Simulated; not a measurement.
Level: PBE, no spin polarisation; 420 eV; 4×4×6 Γ-centred mesh; fermi-dirac occupations (width 0.1 eV); the program, fixed geometry.

Computed maps in the lattice plane spanned by a (left to right, 7.65 Å, 23 points from zero) and c (bottom to top, 3.88 Å, 12 points from zero), 90° apart, at height 0.000 along b. The fields are smooth PAW ones with compensation charges, not the true ones near nuclei.

Valence density. Digits on a logarithmic scale: 0 up to 0.03 e/Å³, each further digit a factor of 1.6, 9 from 1.3 e/Å³ up:
```
44444333233334589999754
55544333344434569998655
87654334677644456776667
99865446999964344555689
99975458999985333445799
99985459999995333345799
99975458999985333445799
99865446999964344555689
87654334677644456776667
55544333344434569998655
44444333233334589999754
44444333223334699999854
```

ELF. Ten even steps from '0' (0.00) to '9' (0.81):
```
22233321101123331001222
33333320000013333223233
44334310244201333322334
66434203799730133333346
87544216999961023333357
98644217988972013333468
87544216999961023333357
66434203799730133333346
44334310244201333322334
33333320000013333223233
22233321101123331001222
22223332111234230001322
```

Q: The cell is YbInAu. Which atoms lie within 0.2 Å of this plane, and where (fractions of a and c)?

A: Yb at (0.41, 0.50), In at (0.76, 0.00), Au at (0.00, 0.50). The whole cell:
```
Yb In Au
1.0
     3.82322    6.62201    0.00000
    -3.82322    6.62201    0.00000
     0.00000    0.00000    3.88192
Yb In Au
3 3 3
Direct
  0.58500 0.41500 0.50000
  0.41500 0.00000 0.50000
  0.00000 0.58500 0.50000
  0.24500 0.75500 0.00000
  0.75500 0.00000 0.00000
  0.00000 0.24500 0.00000
  0.00000 0.00000 0.50000
  0.33330 0.33340 0.00000
  0.66670 0.66660 0.00000
```

Origin: a known structure type with other elements, at an estimated volume, so it need not be a known compound. Caveats: no spin polarisation, so a magnetic state may lie lower; f levels without a U or exact exchange are poorly placed.

Cost: the run behind this (9 atoms in its input) took 3 min of wall time on one thread (processor not recorded). The program was a development build.
